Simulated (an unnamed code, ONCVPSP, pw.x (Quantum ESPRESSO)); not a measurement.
What a changed setting does to a pw.x run (bcc Ra)

Potential: optimised norm-conserving Vanderbilt (ONCV), ONCVPSP 4.0.1.1 (patched build), PBE; core [Xe] 4f14 5d10, reference 6s2 6p6 7s2; waves: 6s+7s: rc 3.25 bohr, ncon 5, nbas 8, qcut 4.9 1/bohr, 2 projectors; 6p: rc 3.00 bohr, ncon 3, nbas 7, qcut 5.3 1/bohr, 2 projectors, debl 3 Ha; d scattering state at 0.03 Ha: rc 2.70 bohr, ncon 5, nbas 8, qcut 4.2 1/bohr, 2 projectors, debl 2.1 Ha; local part: polynomial inside 2.40 bohr (lpopt 5, dvloc0 6 Ha); core correction: Teter function, fcfact 3.5, rcfact 1.55. In the d channel the program set the typed energies aside and used 0.050, 2.150 Ha.

The reference run (k-mesh 9³, cutoffs 50/200 Ry, Fermi–Dirac 0.01 Ry, mixing_beta 0.4, conv_thr 1e-9, no spin) gives 0.44 GPa at 68.232 Å³/atom, where all-electron LAPW gives 0.34 GPa. This run, with its own iteration cap, changes k-mesh points per axis to 8.

```
&control
  calculation='scf', prefix='x', pseudo_dir='./', outdir='./tmp', tstress=.true., disk_io='none'
/
&system
  ibrav=0, nat=1, ntyp=1, ecutwfc=50, ecutrho=200, nbnd=12,
  occupations='smearing', smearing='fd', degauss=0.01
/
&electrons
  conv_thr=1e-09, mixing_beta=0.4, electron_maxstep=50
/
ATOMIC_SPECIES
Ra 1.0 Ra.UPF
CELL_PARAMETERS angstrom
  -2.57420247 2.57420247 2.57420247
  2.57420247 -2.57420247 2.57420247
  2.57420247 2.57420247 -2.57420247
ATOMIC_POSITIONS crystal
Ra 0.0000 0.0000 0.0000
K_POINTS automatic
8 8 8 0 0 0
```

```bash
pw.x < Ra.scf.in > Ra.scf.out
```

Task: How does the run end?

Result: It converges in 7 iterations; the free energy moves by -1.2 meV/atom and the pressure by -0.03 GPa.

```
Message from routine setup:
     using ibrav=0 with symmetry is DISCOURAGED, use correct ibrav instead
     lattice parameter (alat)  =       8.4256  a.u.
     unit-cell volume          =     460.4524 (a.u.)^3
     number of electrons       =        10.00
     number of Kohn-Sham states=           12
     kinetic-energy cutoff     =      50.0000  Ry
     charge density cutoff     =     200.0000  Ry
     scf convergence threshold =      1.0E-09
     Exchange-correlation= PBE
     number of k points=    29  Fermi-Dirac smearing, width (Ry)=  0.0100
     iteration #  1     ecut=    50.00 Ry     beta= 0.40
     total energy              =     -55.04083664 Ry
     estimated scf accuracy    <       0.00147320 Ry
     iteration #  2     ecut=    50.00 Ry     beta= 0.40
     total energy              =     -55.04093642 Ry
     estimated scf accuracy    <       0.00033273 Ry
     iteration #  3     ecut=    50.00 Ry     beta= 0.40
     total energy              =     -55.04099764 Ry
     estimated scf accuracy    <       0.00002985 Ry
     iteration #  4     ecut=    50.00 Ry     beta= 0.40
     total energy              =     -55.04100026 Ry
     estimated scf accuracy    <       0.00000031 Ry
     iteration #  5     ecut=    50.00 Ry     beta= 0.40
     total energy              =     -55.04100029 Ry
     estimated scf accuracy    <       0.00000003 Ry
     iteration #  6     ecut=    50.00 Ry     beta= 0.40
     total energy              =     -55.04100030 Ry
     estimated scf accuracy    <       0.00000002 Ry
     iteration #  7     ecut=    50.00 Ry     beta= 0.40
     the Fermi energy is     6.1617 ev
!    total energy              =     -55.04100030 Ry
     estimated scf accuracy    <          4.2E-10 Ry
     smearing contrib. (-TS)   =      -0.00489582 Ry
     The total energy is F=E-TS. E is the sum of the following terms:
     one-electron contribution =     -10.43706319 Ry
     hartree contribution      =       7.52131413 Ry
     xc contribution           =     -14.71460681 Ry
     ewald contribution        =     -37.40574861 Ry
     convergence has been achieved in   7 iterations
          total   stress  (Ry/bohr**3)                   (kbar)     P=        4.09
     Message from routine punch:
     Nothing written, as per user request (disk_io='none')
```

The run took about 22 s on one core of a shared host (Neoverse-N1, 64 threads, 124 GiB, load 53).

The version of Quantum ESPRESSO was 7.5.
